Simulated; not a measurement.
The calculation used DFT PBE, scalar-relativistic, plane waves, PAW. All cells share a 420 eV cutoff and Γ-centred k meshes spaced about 0.3 Å⁻¹ or finer (0.25 for metals, 2π included). No spin polarisation in the final relaxations.

These are static total energies at zero pressure. All come from trial cells, and lower structures may exist.

Problem. Which of these relaxed structures of Al2Ga3Sb3 is the lowest in energy?
A.

```cif
data_structure
_symmetry_space_group_name_H-M 'P3m1'
_symmetry_Int_Tables_number 156
_cell_length_a 4.3996
_cell_length_b 4.3996
_cell_length_c 13.3462
_cell_angle_alpha 90.000
_cell_angle_beta 90.000
_cell_angle_gamma 120.000
_cell_volume 223.73
loop_
_atom_site_label
_atom_site_type_symbol
_atom_site_symmetry_multiplicity
_atom_site_Wyckoff_symbol
_atom_site_fract_x
_atom_site_fract_y
_atom_site_fract_z
_atom_site_occupancy
Al1 Al 1 a 0.00000 0.00000 0.18198 1
Al2 Al 1 b 0.33333 0.66667 0.45151 1
Ga1 Ga 1 c 0.66667 0.33333 0.72737 1
Ga2 Ga 1 a 0.00000 0.00000 0.75352 1
Ga3 Ga 1 b 0.33333 0.66667 0.89477 1
Sb1 Sb 1 b 0.33333 0.66667 0.24795 1
Sb2 Sb 1 c 0.66667 0.33333 0.51996 1
Sb3 Sb 1 a 0.00000 0.00000 0.97794 1
```

B.

```cif
data_structure
_symmetry_space_group_name_H-M 'Pm-3m'
_symmetry_Int_Tables_number 221
_cell_length_a 5.7181
_cell_length_b 5.7181
_cell_length_c 5.7181
_cell_angle_alpha 90.000
_cell_angle_beta 90.000
_cell_angle_gamma 90.000
_cell_volume 186.96
loop_
_atom_site_label
_atom_site_type_symbol
_atom_site_symmetry_multiplicity
_atom_site_Wyckoff_symbol
_atom_site_fract_x
_atom_site_fract_y
_atom_site_fract_z
_atom_site_occupancy
Al1 Al 1 b 0.50000 0.50000 0.50000 1
Al2 Al 1 a 0.00000 0.00000 0.00000 1
Ga1 Ga 3 c 0.00000 0.50000 0.50000 1
Sb1 Sb 3 d 0.50000 0.00000 0.00000 1
```

C.

```cif
data_structure
_symmetry_space_group_name_H-M 'P-3m1'
_symmetry_Int_Tables_number 164
_cell_length_a 4.1890
_cell_length_b 4.1890
_cell_length_c 12.3955
_cell_angle_alpha 90.000
_cell_angle_beta 90.000
_cell_angle_gamma 120.000
_cell_volume 188.37
loop_
_atom_site_label
_atom_site_type_symbol
_atom_site_symmetry_multiplicity
_atom_site_Wyckoff_symbol
_atom_site_fract_x
_atom_site_fract_y
_atom_site_fract_z
_atom_site_occupancy
Al1 Al 2 d 0.33333 0.66667 0.12657 1
Ga1 Ga 2 d 0.33333 0.66667 0.38088 1
Ga2 Ga 1 b 0.00000 0.00000 0.50000 1
Sb1 Sb 2 d 0.66667 0.33333 0.25800 1
Sb2 Sb 1 a 0.00000 0.00000 0.00000 1
```

D.

```cif
data_structure
_symmetry_space_group_name_H-M 'P-4m2'
_symmetry_Int_Tables_number 115
_cell_length_a 4.2984
_cell_length_b 4.2984
_cell_length_c 12.6333
_cell_angle_alpha 90.000
_cell_angle_beta 90.000
_cell_angle_gamma 90.000
_cell_volume 233.42
loop_
_atom_site_label
_atom_site_type_symbol
_atom_site_symmetry_multiplicity
_atom_site_Wyckoff_symbol
_atom_site_fract_x
_atom_site_fract_y
_atom_site_fract_z
_atom_site_occupancy
Al1 Al 2 g 0.50000 0.00000 0.87376 1
Ga1 Ga 2 g 0.00000 0.50000 0.61994 1
Ga2 Ga 1 d 0.00000 0.00000 0.50000 1
Sb1 Sb 2 f 0.50000 0.50000 0.25296 1
Sb2 Sb 1 a 0.00000 0.00000 0.00000 1
```

Solution. D. It has space group P-4m2 (No. 115); the next, A, with space group P3m1 (No. 156), lies 17 meV/atom higher. Counting Sb atoms around Al and Ga (those within 1.25 times the shortest such distance or 1.15 times the sum of covalent radii, 1.27 where that leaves under three; the shortest distance is added where it exceeds 1.18 times the sum of covalent radii; a slash parts the counts of unlike sites), the lowest has Al 4, Ga 2/8 from 4.4 Å and the next has Al 4, Ga 1/3.

Spin–orbit coupling, which can matter for Sb, is left out. With atoms moved at random, P-4m2 came back. Without a clear test, and held by symmetry: P3m1, P-3m1 and Pm-3m. Some structure types and database cells were kept out of the candidates from the start, so a known form may be missing.

Run times: 8 of the runs behind this (PBE cell relaxation; inputs of 8 atoms) needed 6.2 s to 11 min of wall time each (median 60 s), on one thread of Arm Neoverse V2. Launch command: `dft run input.yaml --threads 1 --pin off --max-ram 2560MiB --backend cpu --events-out ev --progress --plain --runs-dir out`. The hosts were shared, so the times are rough. The program was a development build.
